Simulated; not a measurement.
# Single point on Li2Au

Cell: artificial Li2Au in the CdI2 structure, strained and with atoms displaced.

All-electron LAPW; functional PBE; scalar relativity, no spin–orbit coupling, point nucleus. Sampling: 3×3×2 (shift 0.0, 0.0, 0.5 mesh steps) mesh with 0.15 eV Fermi–Dirac smearing (a coarse mesh, not converged over the zone). For a metal, stress, forces and moments on so few k-points can be far from the converged ones. The run is spin-unpolarised. The cell's electron count is odd, so a run with spin could end lower. Labels count atoms in the order given.

```
Au Li
1.0
     3.52281    0.07426   -0.08367
    -1.69709    3.16619    0.00164
    -0.13664   -0.07580    5.90653
Au Li
1 2
Direct
  0.58836 0.93769 0.30460
  0.95511 0.59919 0.53821
  0.26888 0.33035 0.01906
```

Task: Give the forces on the atoms and the pressure.

Result: 
```
atom  Fx (eV/Å)  Fy (eV/Å)  Fz (eV/Å)
 Au1      0.031      0.226     -0.392
 Li2      0.000      0.012      0.541
 Li3     -0.032     -0.238     -0.149
```

Stress (GPa; xx, yy, zz, yz, xz, xy; compression positive): -3.45, -1.01, 1.82, 0.47, 0.02, 0.51.

```
All-electron E − TS, for this scheme : -517749.600 eV
Pressure                             : -0.88 GPa
Largest force                        : 0.541 eV/Å
```
